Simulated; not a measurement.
Trial structure of Al2ClF, not yet relaxed:

```yaml
crystal:
  lattice:
    - [4.55687, 0.00000, 0.00000]
    - [-2.27843, 3.94636, 0.00000]
    - [0.00000, 0.00000, 4.15873]
  atoms:
    - { symbol: Al, position: [0.66667, 0.33333, 0.00000] }
    - { symbol: Al, position: [0.33333, 0.66667, 0.00000] }
    - { symbol: Cl, position: [0.00000, 0.00000, 0.00000] }
    - { symbol: F, position: [0.00000, 0.00000, 0.50000] }
```

Computed with an electronic-structure code, DFT PBE, scalar-relativistic, plane waves, PAW. Settings: cutoff 420 eV, Γ-centred mesh 6×6×4 on the computed 4-atom cell, Gaussian smearing of 0.10 eV; no spin polarisation.

Energies over the elements count from the elements' standard structures at the same level (Cl₂, F₂ as molecules), with no fitted energy shifts.

Task: How far from equilibrium is it?

Result: The pressure is 13.8 GPa (the mean over three directions, positive in compression), the largest force is 0.00 eV/Å (symmetry fixes the atoms), and the energy is +0.31 eV/atom against the elements. The shortest distance is 2.08 Å.

Task: Is it a good guess?

Result: A rough one: relaxing gains about 0.30 eV/atom (the start's value is from the coarse mesh, so the gain is rough) in 15 ionic steps and ends at +0.01 eV/atom on the finer mesh. The symmetry stays P6/mmm (No. 191). The volume per atom grows by 47.8 %, from 18.7 to 27.6 Å³. The shortest distance goes from 2.08 Å (Cl–F) to 2.69 Å (Cl–F). The ratio c/a of the conventional cell changes by a factor of 1.21. Conventional cell: a = 4.872 Å, c = 5.379 Å. Around Al lie 3 Al at 2.81 Å and 3 Cl at 2.81 Å; Cl has 2 F at 2.69 Å and 6 Al at 2.81 Å; around F lie 2 Cl at 2.69 Å (long contacts).

The last run used a 12×12×10 mesh (in the run's order of axes) for its 4-atom cell and Gaussian smearing of 0.10 eV. The k mesh leaves some 4 meV/atom of noise in the energy of each metallic cell. The relaxation can't lower the symmetry of the start, and the grade says only how near the guess is to its own end. Symmetry constrained the relaxation, so the result can be a saddle point. Another cell of Al2ClF relaxed alike, in Cm, lies 1.33 eV/atom lower, so this cell isn't the stable form at this level.

Wall-clock times, where recorded: PBE single point (3 runs, 4 atoms), 1.2 to 5.5 s each; PBE cell relaxation (3 runs, 4 to 8 atoms), 18 s to 4.6 min each. They ran on one thread of Intel Xeon Platinum 8488C (Sapphire Rapids). Launch command: `dft run input.yaml --threads 1 --pin off --max-ram 2560MiB --backend cpu --events-out ev --progress --plain --runs-dir out`. The times give a sense of scale, and aren't a controlled comparison. The hosts were shared, and the program was a development build.
